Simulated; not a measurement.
Method: DFT PBE, scalar-relativistic, plane waves, PAW. Settings: cutoff 420 eV, Γ-centred meshes spaced at most about 0.3 Å⁻¹ (2π included), Gaussian smearing. No spin polarisation.

Temperature and zero-point effects are left out.

Two relaxed structures of Al3BP4:

1.

```yaml
crystal:
  lattice:
    - [-2.64016, 2.64016, 5.24274]
    - [2.64016, -2.64016, 5.24274]
    - [2.64016, 2.64016, -5.24274]
  atoms:
    - { symbol: Al, position: [0.75000, 0.25000, 0.50000] }
    - { symbol: Al, position: [0.50000, 0.50000, 0.00000] }
    - { symbol: Al, position: [0.25000, 0.75000, 0.50000] }
    - { symbol: B, position: [0.00000, 0.00000, 0.00000] }
    - { symbol: P, position: [0.10466, 0.10466, 0.43730] }
    - { symbol: P, position: [0.89534, 0.33265, 0.00000] }
    - { symbol: P, position: [0.66735, 0.66735, 0.56269] }
    - { symbol: P, position: [0.33265, 0.89534, 0.00000] }
```

2.

```yaml
crystal:
  lattice:
    - [3.68780, 0.00000, 0.00000]
    - [0.00000, 7.47221, 0.00000]
    - [0.00000, 0.00000, 5.33192]
  atoms:
    - { symbol: Al, position: [0.00000, 0.73059, 0.00183] }
    - { symbol: Al, position: [0.00000, 0.26941, 0.00183] }
    - { symbol: Al, position: [0.50000, 0.00000, 0.49797] }
    - { symbol: B, position: [0.50000, 0.50000, 0.51031] }
    - { symbol: P, position: [0.50000, 0.72023, 0.72734] }
    - { symbol: P, position: [0.00000, 0.50000, 0.30637] }
    - { symbol: P, position: [0.50000, 0.27977, 0.72734] }
    - { symbol: P, position: [0.00000, 0.00000, 0.22701] }
```

Task: Which would you expect to be lower, and how large is the difference?

Result: Cell 1 is lower, by 33 meV/atom. Cell 1 has Al and B ordered on zinc blende sites, space group I-42m (No. 121), 18.3 Å³/atom and a gap of 1.14 eV on its mesh; cell 2 has Al and B ordered on zinc blende sites, space group Pmm2 (No. 25), 18.4 Å³/atom and a gap of 1.00 eV. In cell 1, around Al on a site of symmetry -4 lie 4 P at 2.36 Å; B has 4 P at 2.02 Å; P is surrounded by 1 B at 2.02 Å and 3 Al at 2.36–2.42 Å; 1 more site not described. In cell 2, Al on a site of symmetry m is surrounded by 4 P at 2.34–2.37 Å; B is surrounded by 2 P at 2.01 Å and 2 P at 2.14 Å; around P on a site of symmetry m lie 1 B at 2.01 Å and 3 Al at 2.36–2.42 Å; 3 more sites not described. Both come from invented guesses. Shaken at random and relaxed again, cell 1 came back.

Kohn–Sham gaps at this level usually fall short of measured ones. Cells without such a test can be saddle points.
